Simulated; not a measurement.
Method: DFT PBE, scalar-relativistic, plane waves, PAW. Settings: cutoff 420 eV, Γ-centred meshes spaced at most about 0.3 Å⁻¹, and about 0.25 Å⁻¹ or finer for metals (2π included), Gaussian smearing. No spin polarisation.

These are static total energies at zero pressure.

Question: Order these relaxed structures of Li2H3 by energy, lowest first, with the energy over the lowest of them.
1.

```cif
data_structure
_symmetry_space_group_name_H-M 'Immm'
_symmetry_Int_Tables_number 71
_cell_length_a 2.9229
_cell_length_b 4.8526
_cell_length_c 5.0164
_cell_angle_alpha 90.000
_cell_angle_beta 90.000
_cell_angle_gamma 90.000
_cell_volume 71.15
loop_
_atom_site_label
_atom_site_type_symbol
_atom_site_symmetry_multiplicity
_atom_site_Wyckoff_symbol
_atom_site_fract_x
_atom_site_fract_y
_atom_site_fract_z
_atom_site_occupancy
Li1 Li 4 j 0.50000 0.00000 0.74534 1
H1 H 2 a 0.00000 0.00000 0.00000 1
H2 H 4 h 0.00000 0.21224 0.50000 1
```

2.

```cif
data_structure
_symmetry_space_group_name_H-M 'P-3m1'
_symmetry_Int_Tables_number 164
_cell_length_a 3.2705
_cell_length_b 3.2705
_cell_length_c 3.9483
_cell_angle_alpha 90.000
_cell_angle_beta 90.000
_cell_angle_gamma 120.000
_cell_volume 36.57
loop_
_atom_site_label
_atom_site_type_symbol
_atom_site_symmetry_multiplicity
_atom_site_Wyckoff_symbol
_atom_site_fract_x
_atom_site_fract_y
_atom_site_fract_z
_atom_site_occupancy
Li1 Li 2 d 0.33333 0.66667 0.22730 1
H1 H 1 a 0.00000 0.00000 0.00000 1
H2 H 2 d 0.33333 0.66667 0.73103 1
```

3.

```cif
data_structure
_symmetry_space_group_name_H-M 'Pn-3m:1'
_symmetry_Int_Tables_number 224
_cell_length_a 4.4048
_cell_length_b 4.4048
_cell_length_c 4.4048
_cell_angle_alpha 90.000
_cell_angle_beta 90.000
_cell_angle_gamma 90.000
_cell_volume 85.46
loop_
_atom_site_label
_atom_site_type_symbol
_atom_site_symmetry_multiplicity
_atom_site_Wyckoff_symbol
_atom_site_fract_x
_atom_site_fract_y
_atom_site_fract_z
_atom_site_occupancy
Li1 Li 4 b 0.25000 0.25000 0.25000 1
H1 H 6 d 0.00000 0.50000 0.50000 1
```

Answer: 2 (0 meV/atom), 1 (82 meV/atom), 3 (149 meV/atom). Forms: cell 2 P-3m1; cell 1 Immm; cell 3 Pn-3m. Counting H atoms around Li (those within 1.25 times the shortest such distance or 1.15 times the sum of covalent radii; a plus sign parts nearer from farther groups): cell 2 has Li 8; cell 1 has Li 4+4; cell 3 has Li 6. All come from invented guesses. The lowest form computed isn't among them: it has space group Pm (No. 6), 8.0 Å³/atom and lies 49 meV/atom below the best shown.

With hydrogen, zero-point motion can shift such differences by 10 meV/atom or more. Cells relaxed within their symmetry can be saddle points. Some structure types and database cells were kept out of the candidates from the start, so a known form may be missing.
